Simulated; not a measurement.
**Electron scattering at the twin(10-11) boundary in hcp Ru with S (substitutional)**

Wanted: what the twin(10-11) boundary in hcp Ru with S (substitutional) costs an interconnect.

Calculated with an electronic-structure code; plane-wave DFT, PBE, PAW files; relaxation of a bicrystal slab with its lowest layers held; PAW set soft_1, in the first sound run; inputs show where later runs differ.

## Step 1: The starting structure

The cell holds 20 atoms: 19 Ru and 1 S. Its edges and angles: a = 5.065 Å, b = 2.706 Å, c = 30.186 Å, α = 90.0°, β = 90.0°, γ = 74.5°. It derives from Ru. built on the (1 0 1) plane; 2 overlapping atoms removed and the grains opened by 0 Å. Vacuum lies along c.

## Step 2: Relaxing the bicrystal

The boundary is built by mirroring the lower grain in the boundary plane and removing any atoms that overlap; then the S is put in at the boundary. A thin bicrystal slab is relaxed first, with the lowest layers held and the upper grain free to shift and open.

Input file input.yaml:

```yaml
crystal:
  lattice:
    - [5.0651773167, 0.0, 0.0]
    - [0.7227144463, 2.6074963987, 0.0]
    - [0.0, 0.0, 30.1856688041]
  atoms:
    - { symbol: Ru, position: [0.671864908, 0.4557342127, 0.1656415179] }
    - { symbol: Ru, position: [0.1334538702, 0.7249397315, 0.1769913154] }
    - { symbol: Ru, position: [0.441398681, 0.0709673262, 0.233740303] }
    - { symbol: Ru, position: [0.9029876432, 0.340172845, 0.2450901005] }
    - { symbol: Ru, position: [0.210932454, 0.6862004397, 0.301839088] }
    - { symbol: Ru, position: [0.6725214162, 0.9554059585, 0.3131888855] }
    - { symbol: Ru, position: [0.980466227, 0.3014335532, 0.3699378731] }
    - { symbol: Ru, position: [0.4420551892, 0.570639072, 0.3812876706] }
    - { symbol: Ru, position: [0.75, 0.9166666667, 0.4380366582] }
    - { symbol: S, position: [0.2115889622, 0.1858721855, 0.4493864557] }
    - { symbol: Ru, position: [0.4420551892, 0.570639072, 0.5174852407] }
    - { symbol: Ru, position: [0.980466227, 0.3014335532, 0.5288350382] }
    - { symbol: Ru, position: [0.6725214162, 0.9554059585, 0.5855840258] }
    - { symbol: Ru, position: [0.210932454, 0.6862004397, 0.5969338233] }
    - { symbol: Ru, position: [0.9029876432, 0.340172845, 0.6536828109] }
    - { symbol: Ru, position: [0.441398681, 0.0709673262, 0.6650326084] }
    - { symbol: Ru, position: [0.1334538702, 0.7249397315, 0.7217815959] }
    - { symbol: Ru, position: [0.671864908, 0.4557342127, 0.7331313934] }
    - { symbol: Ru, position: [0.3639200972, 0.109706618, 0.789880381] }
    - { symbol: Ru, position: [0.902331135, 0.8405010992, 0.8012301785] }
kpoints:
  mp_grid: { grid: [9, 9, 1] }
hamiltonian:
  xc: pbe
  pseudopotentials: { kind: paw, paw: { folder: soft_1 } }
scf:
  occupations: { method: fermi_dirac, width: 0.1 }
relax:
  f_tol: 0.03
  max_steps: 80
  constraints: [{ sites: [0, 1, 2, 3] }]
```

Run with:

```sh
$ dft run input.yaml --threads 4 --pin off --max-ram 15360MiB --backend cpu --events-out ev --progress --plain --runs-dir out
```

Numbers of over 12 decimals in the logs are rounded to 6 here.

Log:

```text
Engine: dft, aarch64-unknown-linux-gnu
Pseudopotentials: kind: paw
Pseudopotential: Ru, paw, valence charge 16, recommended cutoff 420 eV (normal), soft_1/Ru.paw
Pseudopotential: S, paw, valence charge 6, recommended cutoff 420 eV (normal), soft_1/S.paw
Functional definition: PBE
  parameter kappa = 0.804
  parameter beta = 0.066725
  exchange = pbe_x(kappa = kappa, mu = beta*pi^2/3)
  correlation = pbe_c(beta = beta)
Crystal: 20 atoms, lattice volume = 398.675 Å³
Basis set: ecut = 420 eV, 7873 PW (Γ), exchange–correlation on 72×40×432 points (8 copies of the dense FFT grid, shifted against one another)
Bands: 186, of which v1, the nominal top of the filled ones, is band 155 counted from 1 (154 counted from 0)
Symmetry: 2 space group operations
Space group: Cm (ITA 8), of the structure as read, at distance tolerance 7.4e-5 Å
k-points: 25 of 81 (time reversal used)
Non-local potential: Ru, projectors of the file, l = 0: 3, l = 1: 2, l = 2: 2, l = 3: 1
Non-local potential: S, projectors of the file, l = 0: 2, l = 1: 2, l = 2: 1
PAW form: soft (Blöchl's): semilocal exchange-correlation on the pseudo side does not see the compensation charge
PAW one-centre angular grid: Ru, 590 points (default); XC on 64 Gauss nodes
PAW one-centre angular grid: S, 110 points (default); XC on 64 Gauss nodes
Initial density: superposition of atomic densities (neutral atoms: chi_scale 0, normalization atom)
Initial wavefunctions: pseudopotential atomic-orbital guess
Functional: x = pbe(κ = 0.804, μ = 0.219515), c = pbe(β = 0.066725)
SCF iter   1: F=—  HF=-112603.073028 eV  |F-HF|=—  |Δ(HF+E_count)|=         —  Δρ=9.32e-2  dr2=5.27e1  ethr=3.10e-3  ⟨swp⟩=7.2  Hψ=18373  notcnv=0  defer=4
preconditioner: auto → LDOS  [metal: Δε(μ)=0.017 eV  Ē_g=5.095 eV  σ=0.100 eV  W_gap=0.04  n_scr=112 (ndim 8)  ℏωp=23.4 eV  f_vac=0.270  D(μ)=20.76/eV (n_scr^D=212)  β→1.0]
SCF iter   2: F=—  HF=-112604.602636 eV  |F-HF|=—  |Δ(HF+E_count)|=    1.53e0  Δρ=9.77e-2  dr2=4.58e1  ethr=3.10e-3  ⟨swp⟩=3.9  Hψ=12782  notcnv=0  defer=13
SCF iter   3: F=—  HF=-112591.415984 eV  |F-HF|=—  |Δ(HF+E_count)|=    1.32e1  Δρ=6.82e-3  dr2=2.32e-1  ethr=3.10e-3  ⟨swp⟩=3.0  Hψ=11706  notcnv=0  defer=27
SCF iter   4: F=—  HF=-112591.374755 eV  |F-HF|=—  |Δ(HF+E_count)|=   4.12e-2  Δρ=3.15e-3  dr2=9.47e-2  ethr=7.50e-5  ⟨swp⟩=3.4  Hψ=10919  notcnv=0  defer=25
SCF iter   5: F=—  HF=-112591.357457 eV  |F-HF|=—  |Δ(HF+E_count)|=   1.73e-2  Δρ=9.91e-4  dr2=6.31e-3  ethr=3.06e-5  ⟨swp⟩=2.0  Hψ=6614  notcnv=0  defer=25
SCF iter   6: F=—  HF=-112591.359224 eV  |F-HF|=—  |Δ(HF+E_count)|=   1.77e-3  Δρ=3.59e-4  dr2=8.79e-4  ethr=2.04e-6  ⟨swp⟩=2.5  Hψ=7721  notcnv=0  defer=25
SCF iter   7: F=—  HF=-112591.359458 eV  |F-HF|=—  |Δ(HF+E_count)|=   2.34e-4  Δρ=1.17e-4  dr2=1.70e-4  ethr=2.83e-7  ⟨swp⟩=2.4  Hψ=7133  notcnv=0  defer=25
SCF iter   8: F=—  HF=-112591.359441 eV  |F-HF|=—  |Δ(HF+E_count)|=   1.77e-5  Δρ=4.65e-5  dr2=2.82e-5  ethr=5.48e-8  ⟨swp⟩=2.8  Hψ=7808  notcnv=0  defer=25
SCF iter   9: F=-112591.359444 eV  HF=-112591.359446 eV  |F-HF|=2.43e-6  |Δ(HF+E_count)|=   5.69e-6  Δρ=2.09e-5  dr2=4.44e-6  ethr=7.26e-9  ⟨swp⟩=4.6  Hψ=14635  notcnv=0
SCF 1 converged in 9 iterations: F = -112591.359444 eV  dr2 = 4.44e-6
  greatest PAW one-centre occupation: 1.000 electrons in one spin orbital (limit 2), on the Ru atom at site 15 (counted from 0), in its partial waves of l = 0
relax step   1: F+E_penalty+E_count = -112591.35944389 eV  Δ(F+E_penalty+E_count) = +0.000e0 eV  max|allowed force component| = 1.490e0 eV/Å  Δτ_max = 0.0000 Å  (9 SCF iters, dr2 threshold 2.25e-5 eV, accepted)
Initial density: handed on by an earlier stage of this run
Initial wavefunctions: those handed on with the density
iter 1 solved again at ethr=7.25e-4 eV; its pass at ethr=3.10e-3 eV (dr2=2.25e0 eV) is discarded
SCF iter   1: F=—  HF=-112591.982050 eV  |F-HF|=—  |Δ(HF+E_count)|=         —  Δρ=1.05e-2  dr2=2.27e0  ethr=7.25e-4  ⟨swp⟩=1.0  Hψ=18086  notcnv=0  defer=17
preconditioner: auto → LDOS  [metal: Δε(μ)=0.002 eV  Ē_g=4.701 eV  σ=0.100 eV  W_gap=0.00  n_scr=112 (ndim 8)  ℏωp=23.4 eV  f_vac=0.272  D(μ)=21.57/eV (n_scr^D=222)  β→1.0]
SCF iter   2: F=—  HF=-112591.926231 eV  |F-HF|=—  |Δ(HF+E_count)|=   5.58e-2  Δρ=4.13e-3  dr2=1.32e-1  ethr=7.25e-4  ⟨swp⟩=2.0  Hψ=5251  notcnv=0  defer=17
SCF iter   3: F=—  HF=-112591.920186 eV  |F-HF|=—  |Δ(HF+E_count)|=   6.05e-3  Δρ=3.04e-3  dr2=9.12e-2  ethr=4.26e-5  ⟨swp⟩=3.0  Hψ=10567  notcnv=0  defer=17
SCF iter   4: F=—  HF=-112591.900259 eV  |F-HF|=—  |Δ(HF+E_count)|=   1.99e-2  Δρ=4.59e-4  dr2=2.14e-3  ethr=2.94e-5  ⟨swp⟩=2.2  Hψ=7045  notcnv=0  defer=17
SCF iter   5: F=—  HF=-112591.899978 eV  |F-HF|=—  |Δ(HF+E_count)|=   2.81e-4  Δρ=1.31e-4  dr2=1.28e-4  ethr=6.91e-7  ⟨swp⟩=2.6  Hψ=8942  notcnv=0  defer=17
SCF iter   6: F=-112591.899976 eV  HF=-112591.899981 eV  |F-HF|=4.81e-6  |Δ(HF+E_count)|=   2.61e-6  Δρ=3.94e-5  dr2=9.39e-6  ethr=3.23e-8  ⟨swp⟩=3.0  Hψ=17992  notcnv=0
SCF 2 converged in 6 iterations: F = -112591.899976 eV  dr2 = 9.39e-6
  greatest PAW one-centre occupation: 1.000 electrons in one spin orbital (limit 2), on the Ru atom at site 17 (counted from 0), in its partial waves of l = 0
relax step   2: F+E_penalty+E_count = -112591.89997588 eV  Δ(F+E_penalty+E_count) = -5.405e-1 eV  max|allowed force component| = 7.263e-1 eV/Å  Δτ_max = 0.1934 Å  (6 SCF iters, dr2 threshold 1.00e-4 eV, accepted)
SCF iter   1: F=—  HF=-112592.546037 eV  |F-HF|=—  |Δ(HF+E_count)|=         —  Δρ=2.24e-2  dr2=1.74e1  ethr=3.10e-3  ⟨swp⟩=5.9  Hψ=13084  notcnv=0  defer=5
preconditioner: auto → LDOS  [metal: Δε(μ)=0.000 eV  Ē_g=4.763 eV  σ=0.100 eV  W_gap=0.00  n_scr=112 (ndim 8)  ℏωp=23.4 eV  f_vac=0.278  D(μ)=20.78/eV (n_scr^D=212)  β→1.0]
SCF iter   2: F=—  HF=-112592.295811 eV  |F-HF|=—  |Δ(HF+E_count)|=   2.50e-1  Δρ=1.01e-2  dr2=7.66e-1  ethr=3.10e-3  ⟨swp⟩=2.0  Hψ=6250  notcnv=0  defer=16
SCF iter   3: F=—  HF=-112592.228967 eV  |F-HF|=—  |Δ(HF+E_count)|=   6.68e-2  Δρ=6.82e-3  dr2=4.30e-1  ethr=2.47e-4  ⟨swp⟩=3.0  Hψ=10568  notcnv=0  defer=17
SCF iter   4: F=—  HF=-112592.152026 eV  |F-HF|=—  |Δ(HF+E_count)|=   7.69e-2  Δρ=1.07e-3  dr2=1.16e-2  ethr=1.39e-4  ⟨swp⟩=2.4  Hψ=8181  notcnv=0  defer=17
SCF iter   5: F=—  HF=-112592.149980 eV  |F-HF|=—  |Δ(HF+E_count)|=   2.05e-3  Δρ=2.57e-4  dr2=7.49e-4  ethr=3.74e-6  ⟨swp⟩=3.1  Hψ=8879  notcnv=0  defer=17
SCF iter   6: F=—  HF=-112592.150066 eV  |F-HF|=—  |Δ(HF+E_count)|=   8.53e-5  Δρ=8.78e-5  dr2=5.68e-5  ethr=2.42e-7  ⟨swp⟩=1.9  Hψ=7063  notcnv=0  defer=17
SCF iter   7: F=-112592.150084 eV  HF=-112592.150087 eV  |F-HF|=2.91e-6  |Δ(HF+E_count)|=   2.12e-5  Δρ=3.05e-5  dr2=6.64e-6  ethr=1.06e-8  ⟨swp⟩=5.0  Hψ=16489  notcnv=0
SCF 3 converged in 7 iterations: F = -112592.150084 eV  dr2 = 6.64e-6
relax step   3: F+E_penalty+E_count = -112592.15008395 eV  Δ(F+E_penalty+E_count) = -2.501e-1 eV  max|allowed force component| = 5.336e-1 eV/Å  Δτ_max = 0.1904 Å  (7 SCF iters, dr2 threshold 3.30e-5 eV, accepted)
[... from here on, the SCF cycles and remarks between the steps are left out ...]
relax step   4: F+E_penalty+E_count = -112592.27436566 eV  Δ(F+E_penalty+E_count) = -1.243e-1 eV  max|allowed force component| = 2.007e-1 eV/Å  Δτ_max = 0.2000 Å  (6 SCF iters, dr2 threshold 6.76e-5 eV, accepted)
relax step   5: F+E_penalty+E_count = -112592.29053494 eV  Δ(F+E_penalty+E_count) = -1.617e-2 eV  max|allowed force component| = 1.483e-1 eV/Å  Δτ_max = 0.0658 Å  (7 SCF iters, dr2 threshold 5.69e-6 eV, accepted)
relax step   6: F+E_penalty+E_count = -112592.29540756 eV  Δ(F+E_penalty+E_count) = -4.873e-3 eV  max|allowed force component| = 1.760e-1 eV/Å  Δτ_max = 0.0386 Å  (5 SCF iters, dr2 threshold 3.11e-6 eV, accepted)
relax step   7: F+E_penalty+E_count = -112592.30730947 eV  Δ(F+E_penalty+E_count) = -1.190e-2 eV  max|allowed force component| = 1.641e-1 eV/Å  Δτ_max = 0.0668 Å  (6 SCF iters, dr2 threshold 1.69e-5 eV, accepted)
relax step   8: F+E_penalty+E_count = -112592.32429801 eV  Δ(F+E_penalty+E_count) = -1.699e-2 eV  max|allowed force component| = 1.275e-1 eV/Å  Δτ_max = 0.1405 Å  (6 SCF iters, dr2 threshold 2.34e-5 eV, accepted)
relax step   9: F+E_penalty+E_count = -112592.33077396 eV  Δ(F+E_penalty+E_count) = -6.476e-3 eV  max|allowed force component| = 1.643e-1 eV/Å  Δτ_max = 0.1599 Å  (7 SCF iters, dr2 threshold 9.82e-6 eV, accepted)
relax step  10: F+E_penalty+E_count = -112592.33712271 eV  Δ(F+E_penalty+E_count) = -6.349e-3 eV  max|allowed force component| = 1.253e-1 eV/Å  Δτ_max = 0.0435 Å  (6 SCF iters, dr2 threshold 1.63e-5 eV, accepted)
relax step  11: F+E_penalty+E_count = -112592.34081227 eV  Δ(F+E_penalty+E_count) = -3.690e-3 eV  max|allowed force component| = 3.893e-2 eV/Å  Δτ_max = 0.0372 Å  (5 SCF iters, dr2 threshold 9.12e-6 eV, accepted)
SCF iter   1: F=—  HF=-112592.343230 eV  |F-HF|=—  |Δ(HF+E_count)|=         —  Δρ=1.81e-3  dr2=2.10e-2  ethr=5.82e-5  ⟨swp⟩=3.6  Hψ=8892  notcnv=0  defer=20
preconditioner: auto → LDOS  [metal: Δε(μ)=0.004 eV  Ē_g=4.829 eV  σ=0.100 eV  W_gap=0.01  n_scr=112 (ndim 8)  ℏωp=23.4 eV  f_vac=0.284  D(μ)=20.12/eV (n_scr^D=184)  β→1.0]
SCF iter   2: F=—  HF=-112592.341481 eV  |F-HF|=—  |Δ(HF+E_count)|=   1.75e-3  Δρ=9.97e-4  dr2=5.16e-3  ethr=6.79e-6  ⟨swp⟩=2.8  Hψ=9252  notcnv=0  defer=20
SCF iter   3: F=—  HF=-112592.340275 eV  |F-HF|=—  |Δ(HF+E_count)|=   1.21e-3  Δρ=2.46e-4  dr2=2.68e-4  ethr=1.66e-6  ⟨swp⟩=2.8  Hψ=9290  notcnv=0  defer=20
SCF iter   4: F=—  HF=-112592.340201 eV  |F-HF|=—  |Δ(HF+E_count)|=   7.46e-5  Δρ=7.12e-5  dr2=4.88e-5  ethr=8.65e-8  ⟨swp⟩=2.7  Hψ=9440  notcnv=0  defer=20
SCF iter   5: F=—  HF=-112592.341194 eV  |F-HF|=—  |Δ(HF+E_count)|=   9.93e-4  Δρ=1.20e-5  dr2=6.86e-7  ethr=1.57e-8  ⟨swp⟩=2.6  Hψ=7403  notcnv=0  defer=20
SCF iter   6: F=-112592.341194 eV  HF=-112592.341194 eV  |F-HF|=2.39e-8  |Δ(HF+E_count)|=   2.67e-7  Δρ=4.95e-6  dr2=9.85e-8  ethr=3.23e-11  ⟨swp⟩=6.0  Hψ=19783  notcnv=0
SCF 12 converged in 6 iterations: F = -112592.341194 eV  dr2 = 9.85e-8
relax step  12: F+E_penalty+E_count = -112592.34119386 eV  Δ(F+E_penalty+E_count) = -3.816e-4 eV  max|allowed force component| = 2.645e-2 eV/Å  Δτ_max = 0.0193 Å  (6 SCF iters, accepted)
SCF converged after 6 iterations
Free energy (F): -112592.341194 eV
Harris-Foulkes:  -112592.341194 eV  (|F-HF|=2.39e-8)
Internal energy: -112591.676306 eV  (E = F + TS)
E sigma→0 (E₀):  -112592.008750 eV
Entropy (-TS):   -0.664888 eV (-33.244 meV/atom)
Fermi energy:    14.008584 eV
--- Per-component energies (eV) ---
  E_band       = -3846.301358
  E_kinetic    = 8845.834158
  E_local      = -349019.142495  (includes V_loc(G=0)·N_el)
  E_nonlocal   = 7887.125651
  E_hartree    = 169025.704939
  E_xc         = -3313.136539
  E_vxc        = -4159.554079  (∫ρ·V_xc dr)
  E_paw        = -67142.048985  (= ΣΔE_a)
  E_vpaw       = -5451.945988  (= ΣTr[D̂ρ^β])
  E_aug_tail   = 0.012098  (compensation charges beyond the density's cutoff)
  E_ewald      = 121123.974867
  E_smearing   = -0.664888  (= −TS)
  E_closure    = 0.000000  (closes the sum)
  Σ components = -112592.341194   (vs F -112592.341194, Δ=0.00e0)
--- Forces (eV/Å), atoms counted from 1 ---
  atom   1  Ru     0.15412030    -0.04271721     0.95443851
  atom   2  Ru    -0.18613058     0.05158943     0.29173736
  atom   3  Ru     0.25565058    -0.07085815    -0.55315023
  atom   4  Ru    -0.23750046     0.06582752    -0.69806614
  atom   5  Ru    -0.00219877     0.00060943     0.00268013
  atom   6  Ru    -0.00045681     0.00012661    -0.00949765
  atom   7  Ru     0.01080900    -0.00299591     0.02533737
  atom   8  Ru    -0.01732314     0.00480142     0.01542661
  atom   9  Ru     0.01954772    -0.00541800     0.00211021
  atom  10  S     -0.00143415     0.00039750    -0.01186384
  atom  11  Ru    -0.00612503     0.00169766    -0.01570041
  atom  12  Ru     0.00339873    -0.00094202    -0.01395429
  atom  13  Ru     0.00091555    -0.00025376     0.00284282
  atom  14  Ru    -0.00023362     0.00006475     0.00695325
  atom  15  Ru     0.00238205    -0.00066023    -0.00173618
  atom  16  Ru    -0.00017227     0.00004775     0.00180476
  atom  17  Ru     0.01427049    -0.00395532    -0.02352038
  atom  18  Ru    -0.00123220     0.00034153    -0.00376154
  atom  19  Ru     0.00034524    -0.00009569     0.00137702
  atom  20  Ru    -0.00894671     0.00247974     0.02645143
  max |Σ_I F_I| component: 3.14e-4 eV/Å
--- Relaxed structure (12 steps of the walk, 12 accepted, 0 SCFs on fresh bases) ---
  F+E_penalty+E_count = -112592.34119386 eV   max|allowed force component| = 2.645e-2 eV/Å
  atoms:
    - { symbol: Ru, position: [0.671864908, 0.455734, 0.165642] }
    - { symbol: Ru, position: [0.1334538702, 0.724940, 0.176991] }
    - { symbol: Ru, position: [0.441399, 0.070967, 0.233740] }
    - { symbol: Ru, position: [0.9029876432, 0.340173, 0.245090] }
    - { symbol: Ru, position: [0.208125, 0.687604, 0.302705] }
    - { symbol: Ru, position: [0.666845, 0.958244, 0.314323] }
    - { symbol: Ru, position: [0.982113, 0.300610, 0.368726] }
    - { symbol: Ru, position: [0.452828, 0.565253, 0.385240] }
    - { symbol: Ru, position: [0.776131, 0.903601, 0.444380] }
    - { symbol: S, position: [0.182943, 0.200195, 0.438488] }
    - { symbol: Ru, position: [0.518120, 0.532607, 0.507036] }
    - { symbol: Ru, position: [1.056115, 0.263609, 0.514322] }
    - { symbol: Ru, position: [0.740190, 0.921572, 0.571873] }
    - { symbol: Ru, position: [0.274795, 0.654269, 0.585051] }
    - { symbol: Ru, position: [0.971035, 0.306149, 0.641774] }
    - { symbol: Ru, position: [0.509535, 0.036899, 0.652769] }
    - { symbol: Ru, position: [0.203235, 0.690049, 0.711247] }
    - { symbol: Ru, position: [0.743314, 0.420010, 0.722127] }
    - { symbol: Ru, position: [0.429839, 0.076747, 0.777647] }
    - { symbol: Ru, position: [0.974352, 0.804491, 0.787046] }
```

It took 11 min on 4 threads of Arm Neoverse V1, shared host; peak memory 2.4 GiB.

The steps of the relaxation:

```tsv
step	energy less that of the first step (eV)	largest force component (eV/Å)
1	0.0000	1.4902
2	-0.5405	0.7263
3	-0.7906	0.5336
4	-0.9149	0.2007
5	-0.9311	0.1483
6	-0.9360	0.1760
7	-0.9479	0.1641
8	-0.9649	0.1275
9	-0.9713	0.1643
10	-0.9777	0.1253
11	-0.9814	0.0389
12	-0.9817	0.0265
```

The run keeps the 2 symmetry operations that it works with, so distortions that break them were not tested.

The atoms that moved most (Å):

```tsv
atom	dx	dy	dz	length
Ru12	0.356	-0.099	-0.438	0.573
Ru20	0.339	-0.094	-0.428	0.554
Ru13	0.318	-0.088	-0.414	0.530
Ru16	0.321	-0.089	-0.370	0.498
Ru19	0.310	-0.086	-0.369	0.490
Ru15	0.320	-0.089	-0.359	0.489
Ru11	0.358	-0.099	-0.315	0.487
Ru18	0.336	-0.093	-0.332	0.482
```

The relaxed structure:

```cif
data_structure
_symmetry_space_group_name_H-M 'P 1'
_symmetry_Int_Tables_number 1
_cell_length_a 5.0652
_cell_length_b 2.7058
_cell_length_c 30.1857
_cell_angle_alpha 90.000
_cell_angle_beta 90.000
_cell_angle_gamma 74.508
_cell_volume 398.68
loop_
_atom_site_label
_atom_site_type_symbol
_atom_site_fract_x
_atom_site_fract_y
_atom_site_fract_z
_atom_site_occupancy
Ru1 Ru 0.67186 0.45573 0.16564 1
Ru2 Ru 0.13345 0.72494 0.17699 1
Ru3 Ru 0.44140 0.07097 0.23374 1
Ru4 Ru 0.90299 0.34017 0.24509 1
Ru5 Ru 0.20813 0.68760 0.30271 1
Ru6 Ru 0.66684 0.95824 0.31432 1
Ru7 Ru 0.98211 0.30061 0.36873 1
Ru8 Ru 0.45283 0.56525 0.38524 1
Ru9 Ru 0.77613 0.90360 0.44438 1
S10 S 0.18294 0.20020 0.43849 1
Ru11 Ru 0.51812 0.53261 0.50704 1
Ru12 Ru 0.05611 0.26361 0.51432 1
Ru13 Ru 0.74019 0.92157 0.57187 1
Ru14 Ru 0.27480 0.65427 0.58505 1
Ru15 Ru 0.97104 0.30615 0.64177 1
Ru16 Ru 0.50954 0.03690 0.65277 1
Ru17 Ru 0.20324 0.69005 0.71125 1
Ru18 Ru 0.74331 0.42001 0.72213 1
Ru19 Ru 0.42984 0.07675 0.77765 1
Ru20 Ru 0.97435 0.80449 0.78705 1
```

Numbers from this step:

- free energy: -112592.3412 eV
- energy at zero smearing: -112592.0087 eV
- Fermi energy: 14.01 eV

The largest force component on a free atom ends at 0.026 eV/Å, under the tolerance of 0.03, after 12 steps.

(Part 1 of 2 ends here.)

[Logs are printed without paths, hosts, clocks, repeated set-up lines and the standing remarks that a program may print on its own settings, such as how far it seeks lower states.]

[Hosts, paths, dates, database ids (printed as entryN), source tags and the programs' standing remarks are cut or masked in the printed files.]
